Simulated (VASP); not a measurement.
# Al9N in VASP: notebook

The runs below take Al9N through single point, with PBE.

Program: VASP 6.6.1. These are calculated values, not measurements. Logs are shortened: lines on timing, memory, paths and dates and some standing lists are left out, and cuts for length are marked.

## Step 1: Starting point

The cell holds a slab with vacuum, 20 atoms: a = 5.728 Å, b = 8.591 Å, c = 17.677 Å, α = 90.00°, β = 90.00°, γ = 60.00°.

The cell was built by a generator and needn't be a form met in nature.

## Step 2: Single point, PBE

The input, INCAR:

```
PREC = Accurate ; ENCUT = 520
EDIFF = 1E-6 ; ISMEAR = -1
SIGMA = 0.05 ; LREAL = Auto
LASPH = T ; NELM = 60
ALGO = Fast ; ISIF = 2
LWAVE = F ; LCHARG = T
GGA = PE ; LELF = T
LVHAR = T ; NBANDS = 48
```

The input, KPOINTS:

```
Automatic mesh
0
Gamma
  3 2 1
```

The input, POSCAR:

```
Al9N
1.0
    5.7275650000      0.0000000000      0.0000000000
    4.2956740000      7.4403250000      0.0000000000
    0.0000000000      0.0000000000     17.6765370000
Al N
18 2
Direct
    0.1666667000      0.1111111000      0.0565722000
    0.6666667000      0.1111111000      0.0565722000
    0.1666667000      0.4444444000      0.0565722000
    0.6666667000      0.4444444000      0.0565722000
    0.1666667000      0.7777778000      0.0565722000
    0.6666667000      0.7777778000      0.0565722000
   -0.1667563564      0.2222670150      0.1919272516
    0.3332915955      0.2222545559      0.1918577216
   -0.1666994478      0.5555702531      0.1919312840
    0.3332328963      0.5555795812      0.1919330948
   -0.1667049060      0.8888652643      0.1919654986
    0.3332685064      0.8889013990      0.1919511476
   -0.0002647384      0.0000749495      0.3273997639
    0.4999926529     -0.0000258255      0.3272090335
   -0.0000957248      0.3334325567      0.3271942811
    0.4997706052      0.3334364986      0.3272335231
   -0.0000687901      0.6666597847      0.3274076045
    0.4999022798      0.6666983994      0.3273173809
    0.3137262864      0.3121136684      0.5489469577
    0.3743396874      0.1764276475      0.5701626202
```

Potentials or basis: VASP PAW PBE potentials, release 64 (Al, N).

Launch:

```sh
$ cat potpaw_PBE.64/Al/POTCAR potpaw_PBE.64/N/POTCAR > POTCAR
$ mpirun -np 1 vasp_std > vasp.out
```

OUTCAR:

```text
PREC = Accurate
   ENCUT = 520
   EDIFF = 1E-6
   ISMEAR = -1
   LREAL = Auto
   LASPH = T
   NELM = 60
   ISIF = 2
   GGA = PE

 ion  position               nearest neighbor table
   1  0.167  0.111  0.057-   3 2.86   5 2.86   6 2.86   4 2.86   2 2.86   2 2.86   8 2.91   7 2.91
                            12 2.91
   2  0.667  0.111  0.057-   4 2.86   6 2.86   5 2.86   3 2.86   1 2.86   1 2.86   8 2.91   7 2.91
                            11 2.91
   3  0.167  0.444  0.057-   1 2.86   2 2.86   4 2.86   4 2.86   6 2.86   5 2.86   8 2.91  10 2.91
                             9 2.91
   4  0.667  0.444  0.057-   2 2.86   1 2.86   3 2.86   3 2.86   5 2.86   6 2.86   7 2.91   9 2.91
                            10 2.91
   5  0.167  0.778  0.057-   1 2.86   2 2.86   6 2.86   6 2.86   4 2.86   3 2.86  10 2.91  12 2.91
                            11 2.91
   6  0.667  0.778  0.057-   2 2.86   1 2.86   5 2.86   5 2.86   3 2.86   4 2.86   9 2.91  11 2.91
                            12 2.91
   7  0.833  0.222  0.192-   8 2.86   9 2.86  10 2.86  12 2.86   8 2.86  11 2.86  15 2.91  16 2.91
                             4 2.91   2 2.91   1 2.91  13 2.91
   8  0.333  0.222  0.192-  10 2.86   7 2.86   9 2.86   7 2.86  12 2.86  11 2.86   3 2.91   1 2.91
                             2 2.91  15 2.91  16 2.91  14 2.91
   9  0.833  0.556  0.192-  10 2.86  11 2.86   8 2.86   7 2.86  12 2.86  10 2.86  15 2.91   6 2.91
[... 4 lines left out ...]
                             2 2.91   5 2.91  13 2.91  17 2.91
  12  0.333  0.889  0.192-  11 2.86  11 2.86  10 2.86   9 2.86   7 2.86   8 2.86  14 2.91  18 2.91
                             5 2.91   1 2.91   6 2.91  13 2.91
  13  1.000  0.000  0.327-  14 2.86  16 2.86  17 2.86  18 2.86  15 2.86  14 2.86  11 2.91   7 2.91
                            12 2.91
  14  0.500  1.000  0.327-  13 2.86  17 2.86  18 2.86  16 2.86  15 2.86  13 2.86  11 2.91  12 2.91
                             8 2.91
  15  1.000  0.333  0.327-  17 2.86  16 2.86  18 2.86  13 2.86  16 2.86  14 2.86   9 2.91   7 2.91
                             8 2.91
  16  0.500  0.333  0.327-  17 2.86  15 2.86  18 2.86  13 2.86  14 2.86  15 2.86  10 2.91   7 2.91
                             8 2.91
  17  1.000  0.667  0.327-  16 2.86  15 2.86  14 2.86  18 2.86  18 2.86  13 2.86  11 2.91   9 2.91
                            10 2.91
  18  0.500  0.667  0.327-  15 2.86  16 2.86  14 2.86  17 2.86  17 2.86  13 2.86  12 2.91  10 2.91
                             9 2.91
  19  0.314  0.312  0.549-  20 1.10
  20  0.374  0.176  0.570-  19 1.10

  LATTYP: Found a simple monoclinic cell.
 ALAT       =     5.7275650000
 B/A-ratio  =     3.0862219809
 C/A-ratio  =     1.3228756151
 COS(beta)  =    -0.1889822093

  Lattice vectors:

 A1 = (   5.7275650000,   0.0000000000,   0.0000000000)
 A2 = (   0.0000000000,   0.0000000000, -17.6765370000)
 A3 = (  -1.4318910000,   7.4403250000,   0.0000000000)

Analysis of symmetry for initial positions (statically):
=====================================================================
 Subroutine PRICEL returns:
 Original cell was already a primitive cell.

 Routine SETGRP: Setting up the symmetry group for a
 simple monoclinic supercell.

 Subroutine GETGRP returns: Found  1 space group operations
 (whereof  1 operations were pure point group operations)
 out of a pool of  4 trial point group operations.

The static configuration has the point symmetry C_1 .

Analysis of symmetry for dynamics (positions and initial velocities):
=====================================================================
 Subroutine PRICEL returns:
 Original cell was already a primitive cell.

 Routine SETGRP: Setting up the symmetry group for a
 simple monoclinic supercell.

 Subroutine GETGRP returns: Found  1 space group operations
 (whereof  1 operations were pure point group operations)
 out of a pool of  4 trial point group operations.

The dynamic configuration has the point symmetry C_1 .

 Subroutine INISYM returns: Found  1 space group operations
 (whereof  1 operations are pure point group operations),
 and found     1 'primitive' translations

----------------------------------------------------------------------------------------

                                     Primitive cell

  volume of cell :     753.2847

  direct lattice vectors                    reciprocal lattice vectors
     5.727565000  0.000000000  0.000000000     0.174594265 -0.100802054  0.000000000
     4.295674000  7.440325000  0.000000000     0.000000000  0.134402731  0.000000000
     0.000000000  0.000000000 17.676537000     0.000000000  0.000000000  0.056572167

  length of vectors
[... 80 lines left out ...]
|        The reciprocal lattice is simple monoclinic,                         |
|        whereas your k-lattice is hexagonal.                                 |
|                                                                             |
|     Results are often still useful ...                                      |
|                                                                             |
 -----------------------------------------------------------------------------

 Subroutine IBZKPT returns following result:
 ===========================================

 Found      4 irreducible k-points:

 Following reciprocal coordinates:
            Coordinates               Weight
  0.000000  0.000000  0.000000      1.000000
  0.333333  0.000000  0.000000      2.000000
  0.000000  0.500000  0.000000      1.000000
  0.333333  0.500000  0.000000      2.000000
   k-points           NKPTS =      4   k-points in BZ     NKDIM =      4   number of bands    NBANDS=     48
   number of dos      NEDOS =    301   number of ions     NIONS =     20
   total plane-waves  NPLWV = 430080
   dimension x,y,z NGX =    48 NGY =   64 NGZ =  140
   dimension x,y,z NGXF=    96 NGYF=  128 NGZF=  280
   ions per type =              18   2
   NGX,Y,Z   is equivalent  to a cutoff of  13.93, 12.38, 13.17 a.u.
   NGXF,Y,Z  is equivalent  to a cutoff of  27.86, 24.77, 26.33 a.u.
 SYSTEM =  unknown system
   PREC   = accura    normal or accurate (medium, high low for compatibility)
   ISTART =      0    job   : 0-new  1-cont  2-samecut
   ICHARG =      2    charge: 1-file 2-atom 10-const
   ISPIN  =      1    spin polarized calculation?
   LNONCOLLINEAR =      F non collinear calculations
   LSORBIT =      F    spin-orbit coupling
   LASPH  =      T    aspherical Exc in radial PAW
   ENCUT  =  520.0 eV  38.22 Ry    6.18 a.u.  10.65 15.97 32.87*2*pi/ulx,y,z
   NELM   =     60;   NELMIN=  2; NELMDL= -5     # of ELM steps
   EDIFF  = 0.1E-05   stopping-criterion for ELM
   LREAL  =      T    real-space projection
   EDIFFG = 0.1E-04   stopping-criterion for IOM
   NSW    =      0    number of steps for IOM
   IBRION =     -1    ionic relax: 0-MD 1-quasi-New 2-CG
   NFREE  =      0    steps in history (QN), initial steepest desc. (CG)
   ISIF   =      2    stress and relaxation
   ISYM   =      2    0-nonsym 1-usesym 2-fastsym
   POTIM  = 0.5000    time-step for ionic-motion
   TEBEG  =    0.0;   TEEND  =   0.0 temperature during run
   PSTRESS=    0.0 pullay stress
   NELECT =      64.0000    total number of electrons
   NUPDOWN=      -1.0000    fix difference up-down
   EMIN   =  10.00;   EMAX   =-10.00  energy-range for DOS
   EFERMI =   0.00;   METHOD = LEGACY
   ISMEAR =    -1;   SIGMA  =   0.05  broadening in eV -4-tet -1-fermi 0-gaus
   EFERMI_NEDOS =   21; number of points for ismear=-14 and -15
   IALGO  =     68    algorithm
   IMIX   =      4    mixing-type and parameters
     AMIX     =   0.40;   BMIX     =  1.00
     AMIX_MAG =   1.60;   BMIX_MAG =  1.00
  volume/ion in A,a.u.               =      37.66       254.17
  Fermi-wavevector in a.u.,A,eV,Ry     =   0.719695  1.360026  7.047285  0.517961
  Thomas-Fermi vector in A             =   1.808956
   LORBIT       =      0    0 simple, 1 ext, 2 COOP (PROOUT), +10 PAW based schemes
   GGA     = PE    functional components
   LHFCALC =     F    Hartree Fock is set to
   AEXX    =    0.0000 exact exchange contribution
   IVDW    =     0    specifies the selected vdW correction
   LEPSILON=     F    determine dielectric tensor
   LRPA    =     F    only Hartree local field effects (RPA)
 non-spin polarized calculation
 RMM-DIIS sequential band-by-band and
  energy-cutoff  :      520.00
  volume of cell :      753.28
 maximum number of plane-waves:     20332
 NGX is ok and might be reduce to    42
   NGX = 21   NGY = 31   NGZ = 65

 number of electron      63.9999999 magnetization

 Free energy of the ion-electron system (eV)
  ---------------------------------------------------
  ext. energy  EPLUGINS =         0.00000000
  ---------------------------------------------------
  free energy    TOTEN  =       -80.14480365 eV

  energy without entropy =      -79.99423743  energy(sigma->0) =      -80.06952054

 E-fermi :   0.8023     XC(G=0):  -5.5350

 val. band max:        0.7552854680   @ k =   0.3333   0.5000   0.0000
 cond. band min:       1.0549397666   @ k =   0.0000   0.0000   0.0000
 fundamental gap:      0.2996542985
 Fermi energy:         0.8022608567

 k-point     1 :       0.0000    0.0000    0.0000
  band No.  band energies     occupation
      1     -23.3868      2.00000
      2      -9.3568      2.00000
      3      -8.5100      2.00000
      4      -7.6868      2.00000
      5      -6.7165      2.00000
      6      -6.7139      2.00000
[... 177 lines left out ...]
     43       3.3240      0.00000
     44       3.3265      0.00000
 [bands above 44 left out]

------------------------ aborting loop because EDIFF is reached ----------------------------------------

  FORCE on cell =-STRESS in cart. coord.  units (eV):
  Direction    XX          YY          ZZ          XY          YZ          ZX
  --------------------------------------------------------------------------------------
  -------------------------------------------------------------------------------------
  Total       -9.4050399     -7.8961200      0.1748988      0.3793195     -0.5873050     -0.1300598
  in kB      -20.0037817    -16.7944274      0.3719961      0.8067829     -1.2491516     -0.2766270
  external PRESSURE =     -12.1420710 kB  Pullay stress =       0.0000000 kB

 VOLUME and BASIS-vectors are now :
 -----------------------------------------------------------------------------
  energy-cutoff  :      520.00
  volume of cell :      753.28
      direct lattice vectors                 reciprocal lattice vectors
     5.727565000  0.000000000  0.000000000     0.174594265 -0.100802054  0.000000000
     4.295674000  7.440325000  0.000000000     0.000000000  0.134402731  0.000000000
     0.000000000  0.000000000 17.676537000     0.000000000  0.000000000  0.056572167

 POSITION                                       TOTAL-FORCE (eV/Angst)
 -----------------------------------------------------------------------------------
      1.43189      0.82670      1.00000         0.000652      0.001230      0.000700
      4.29567      0.82670      1.00000        -0.001253      0.000281      0.000157
      2.86378      3.30681      1.00000        -0.001693     -0.000988     -0.001234
      5.72757      3.30681      1.00000        -0.000453     -0.000431     -0.000923
      4.29567      5.78692      1.00000        -0.000219      0.001234      0.001175
      7.15946      5.78692      1.00000        -0.000032      0.001865     -0.000057
[... 12 lines left out ...]
      3.13763      2.32223      9.70348         0.372722      1.588326     -0.589580
      2.90193      1.31268     10.07850        -0.373102     -1.588721      0.596213
 -----------------------------------------------------------------------------------
    total drift:                                0.006338      0.003800     -0.005908

  FREE ENERGIE OF THE ION-ELECTRON SYSTEM (eV)
  ---------------------------------------------------
  free  energy   TOTEN  =       -80.1448036549 eV

  energy  without entropy=      -79.9942374340  energy(sigma->0) =      -80.06952054
```

Wall time 6.4 min (1 thread of AMD EPYC 7R43 (Zen 3), shared host); peak memory 0.79 GiB.

What came out:

```yaml
Free_energy: -80.1448 eV
Largest_force: 1.737 eV/Å
Band_gap_on_the_k_mesh: none (metal or under the smearing width)
```

Forces in eV/Å, atoms in the order of the input:
```
Al   0.001  0.001  0.001
Al  -0.001  0.000  0.000
Al  -0.002 -0.001 -0.001
Al   0.000  0.000 -0.001
Al   0.000  0.001  0.001
Al   0.000  0.002  0.000
Al   0.000 -0.002  0.002
Al   0.001 -0.002  0.000
Al   0.002  0.001 -0.002
Al   0.002  0.001 -0.002
Al   0.001  0.000  0.001
Al  -0.001  0.000  0.002
Al   0.002 -0.001 -0.005
Al  -0.002 -0.001 -0.001
Al  -0.002 -0.002 -0.002
Al   0.000 -0.001 -0.001
Al   0.002  0.002  0.000
Al   0.000  0.002  0.001
N    0.373  1.588 -0.590
N   -0.373 -1.589  0.596
```

Caveat: the k mesh is coarse (spacing up to 0.42 Å⁻¹), so the values aren't converged; the standard files for N, O and F lose accuracy on very short bonds.

## Step 3: Single point, PBE

The input, INCAR:

```
PREC = Accurate
ENCUT = 520
EDIFF = 1E-6
ISMEAR = -1
SIGMA = 0.05
LREAL = Auto
LASPH = T
NELM = 100
ALGO = Fast
ISIF = 2
LWAVE = F
LCHARG = F
GGA = PE
NBANDS = 48
```

The input, KPOINTS:

```
regular mesh
0
Gamma
  3 2 1
```

The input, POSCAR:

```
Al9N
1.0
    5.7275650000      0.0000000000      0.0000000000
    4.2956740000      7.4403250000      0.0000000000
    0.0000000000      0.0000000000     17.6765370000
Al N
18 2
Direct
    0.1666684695      0.1111107378      0.0565721668
    0.6666715249      0.1111107378      0.0565721668
    0.1666708227      0.4444429511      0.0565721668
    0.6666738781      0.4444429511      0.0565721668
    0.1666731759      0.7777751644      0.0565721668
    0.6666762313      0.7777751644      0.0565721668
   -0.1757757601      0.2122756734      0.1937483569
    0.3364879185      0.2266567657      0.1902578542
   -0.1692354406      0.5490889175      0.1908462048
    0.3399791864      0.5532419619      0.1939293879
   -0.1945322270      0.8977161616      0.1936069265
    0.3359197608      0.8873805916      0.1973237179
    0.0094567794      0.0027552560      0.3270889541
    0.4951569031      0.0178218021      0.3284636578
    0.0082262114      0.3215988549      0.3270267247
    0.5388969127      0.3152550460      0.3288879490
    0.0093597282      0.6664359420      0.3247129231
    0.4976546274      0.6729679147      0.3208886446
    0.3124698632      0.3124325886      0.5527496704
    0.3728438089      0.1734332842      0.5644544517
```

Potentials or basis: VASP PAW PBE potentials, release 64 (Al, N).

Launch:

```sh
$ cat potpaw_PBE.64/Al/POTCAR potpaw_PBE.64/N/POTCAR > POTCAR
$ mpirun -np 1 vasp_std > vasp.out
```

Run time: 5.8 min. Hardware: 1 thread of AMD EPYC 7R43 (Zen 3), shared host; peak memory 0.77 GiB.

Results (log left out):

* Free energy: -79.7629 eV
* Largest force: 4.936 eV/Å
* Band gap on the k mesh: none (metal or under the smearing width)

Forces on the atoms (eV/Å):
```
Al  -0.002 -0.014  0.180
Al  -0.043 -0.030  0.010
Al   0.047 -0.037  0.011
Al  -0.037 -0.086  0.048
Al  -0.012  0.044  0.241
Al  -0.001  0.099  0.104
Al   0.548  0.195 -0.317
Al  -0.446  0.045  0.052
Al   0.239  0.041 -0.110
Al  -0.228  0.132 -0.337
Al   0.387 -0.530 -0.207
Al  -0.241  0.176 -0.663
Al  -0.085 -0.392  0.127
Al  -0.002 -0.594  0.030
Al   0.309  0.500 -0.068
Al  -0.412  0.720  0.043
Al  -0.195 -0.034  0.182
Al   0.175 -0.234  0.664
N    1.147  4.706 -0.937
N   -1.147 -4.706  0.948
```

Levels at points of the mesh, in eV from the Fermi level:
| k point | band 30 | band 31 | band 32 | band 33 | band 34 | band 35 |
| --- | --- | --- | --- | --- | --- | --- |
| (0.00, 0.00, 0.00) | -0.25 | -0.11 | -0.05 | -0.01 | 0.16 | 0.24 |
| (0.00, 0.50, 0.00) | -0.30 | -0.28 | -0.11 | -0.04 | -0.03 | 0.00 |

Caveat: the k mesh is coarse (spacing up to 0.42 Å⁻¹), so the values aren't converged; the standard files for N, O and F lose accuracy on very short bonds.

## Step 4: Single point, PBE

The input, INCAR:

```
PREC = Accurate
ENCUT = 520
EDIFF = 1E-7
ISMEAR = -1
SIGMA = 0.05
LREAL = Auto
LASPH = T
NELM = 100
ALGO = Fast
ISIF = 2
LWAVE = F
LCHARG = T
GGA = PE
LELF = T
LVHAR = T
NBANDS = 48
```

The input, KPOINTS:

```
Automatic mesh
0
Gamma
  3 2 1
```

The input, POSCAR:

```
Al9N
1.0
    5.7275650000      0.0000000000      0.0000000000
    4.2956740000      7.4403250000      0.0000000000
    0.0000000000      0.0000000000     17.6765370000
Al N
18 2
Direct
    0.1666684695      0.1111107378      0.0565721668
    0.6666715249      0.1111107378      0.0565721668
    0.1666708227      0.4444429511      0.0565721668
    0.6666738781      0.4444429511      0.0565721668
    0.1666731759      0.7777751644      0.0565721668
    0.6666762313      0.7777751644      0.0565721668
   -0.1775323883      0.2049104038      0.1938501868
    0.3319088563      0.2314818237      0.1889962949
   -0.1682853801      0.5432827195      0.1892225836
    0.3416227376      0.5526102690      0.1940877899
   -0.2104999392      0.8996381206      0.1941217332
    0.3326960345      0.8881870080      0.1990265401
    0.0215703007      0.0002688055      0.3274679876
    0.4962634740      0.0276600821      0.3298440187
    0.0168110555      0.3164377900      0.3264892892
    0.5637524569      0.3067204726      0.3307661450
    0.0158422415      0.6657773686      0.3230157581
    0.5007963024      0.6760188567      0.3181562090
    0.3113529897      0.3126879538      0.5565626344
    0.3712452189      0.1704898644      0.5588255211
```

Launch:

```sh
$ cat potpaw_PBE.64/Al/POTCAR potpaw_PBE.64/N/POTCAR > POTCAR
$ mpirun -np 1 vasp_std > vasp.out
```

Run time: 8.2 min. Hardware: 1 thread of AMD EPYC 7R43 (Zen 3), shared host; peak memory 0.79 GiB.

It converged, with:

| Item | Value |
| --- | --- |
| Free energy | -79.4405 eV |
| Largest force | 3.498 eV/Å |
| Band gap on the k mesh | none (metal or under the smearing width) |

Forces on the atoms (eV/Å):
```
Al  -0.010 -0.018  0.203
Al  -0.077 -0.049 -0.011
Al   0.084 -0.012 -0.057
Al  -0.075 -0.102  0.019
Al  -0.010  0.025  0.292
Al  -0.006  0.104  0.120
Al   0.689  0.332 -0.334
Al  -0.496 -0.074  0.170
Al   0.281  0.178 -0.040
Al  -0.251  0.154 -0.392
Al   0.580 -0.699 -0.228
Al  -0.340  0.220 -0.933
Al  -0.126 -0.549  0.160
Al  -0.029 -0.982 -0.042
Al   0.415  0.788 -0.124
Al  -0.598  1.141  0.010
Al  -0.263 -0.047  0.244
Al   0.230 -0.411  0.933
N    0.862  3.388 -0.121
N   -0.860 -3.388  0.132
```

Levels at points of the mesh, in eV from the Fermi level:
| k point | band 30 | band 31 | band 32 | band 33 | band 34 | band 35 |
| --- | --- | --- | --- | --- | --- | --- |
| (0.00, 0.00, 0.00) | -0.25 | -0.14 | -0.05 | 0.01 | 0.12 | 0.22 |
| (0.00, 0.50, 0.00) | -0.32 | -0.30 | -0.13 | -0.06 | -0.01 | 0.02 |

Caveat: the k mesh is coarse (spacing up to 0.42 Å⁻¹), so the values aren't converged; the standard files for N, O and F lose accuracy on very short bonds.

(Continued in part 2 of 2.)
